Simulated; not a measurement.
ZnSnP2, ordered on the wurtzite lattice (P3m1) with 4 atoms a cell, relaxed with r2SCAN in a PAW code. It is trigonal, P3m1 (No. 156); conventional cell a = 3.989 Å, c = 6.586 Å, 22.69 Å³ an atom. Zn is surrounded by 4 P at 2.36–2.49 Å; Sn is surrounded by 4 P at 2.46–2.57 Å; P is surrounded by 1 Zn at 2.49 Å and 3 Sn at 2.57 Å; P is surrounded by 3 Zn at 2.36 Å and 1 Sn at 2.46 Å.

The axes x, y and z are those of this cell:
```
CELL_PARAMETERS angstrom
3.98876 0.00000 0.00000
-1.99438 3.45436 0.00000
0.00000 0.00000 6.58603
ATOMIC_POSITIONS crystal
Zn 0.33333 0.66667 0.97443
Sn 0.66667 0.33333 0.52431
P 0.33333 0.66667 0.35279
P 0.66667 0.33333 0.89847
```

Unstrained: With HSE06 the gap is 0.404 eV and direct, at Γ. Meshes: HSE06 6×6×4. Strains are changes of length per length. After each strain the atoms were relaxed again with r2SCAN within the symmetry that the strain leaves, so tilts or polar shifts that break it weren't tested; points keep the names that they have in the unstrained zone. The calculation is spin-unpolarised, and the structure need not be a phase that has been made.

(1) For epitaxial +0.5 % in the xy plane, how far does the free direction move, and what happens to the gap?

(2) Estimate what isotropic -2.0 % on every length does to the gap.

(3) Estimate what isotropic +1.0 % on every length does to the gap.

(4) Apply uniaxial +1.5 % along x, other directions held. How far does the gap move, against the unstrained cell?

(5) Order the strained cells by their HSE06 gap, smallest first.
A. isotropic +1.0 % on every length
B. uniaxial +1.5 % along x, other directions held
C. epitaxial +0.5 % in the xy plane
D. isotropic -2.0 % on every length

Answers

(1) The normal strain at zero normal stress is -0.20 %, 0.39 of the in-plane strain with the sign turned. HSE06: the gap goes from 0.404 to 0.350 eV (-0.054 eV); with HSE06 the top three valence levels at Γ, grouped 2+1 from the top over 748 meV, become 2+1 over 707 meV.

(2) HSE06: the gap goes from 0.404 to 0.653 eV (+0.249 eV).

(3) HSE06: the gap goes from 0.404 to 0.286 eV (-0.118 eV); with HSE06 the top three valence levels at Γ, grouped 2+1 from the top over 748 meV, become 2+1 over 743 meV.

(4) HSE06: the gap goes from 0.404 to 0.272 eV (-0.132 eV); with HSE06 the top three valence levels at Γ, grouped 2+1 from the top over 748 meV, become 1+1+1 over 751 meV.

(5) B (0.27 eV), A (0.29 eV), C (0.35 eV), D (0.65 eV).

No spin-orbit coupling is included; it can move band edges with weight on the heavy atoms by tenths of an eV.

The meshes of the hybrids are coarse, so their gaps aren't converged to the digits shown.

The splittings at Γ are without spin-orbit coupling, which regroups them where it is of like size or larger.

Time and hardware: 5 timed runs behind this (HSE06 single point; inputs of 4 atoms) took 3.4 to 6.5 min of wall time each (median 3.7 min), on 2 threads (processor not recorded). The program was a development build.
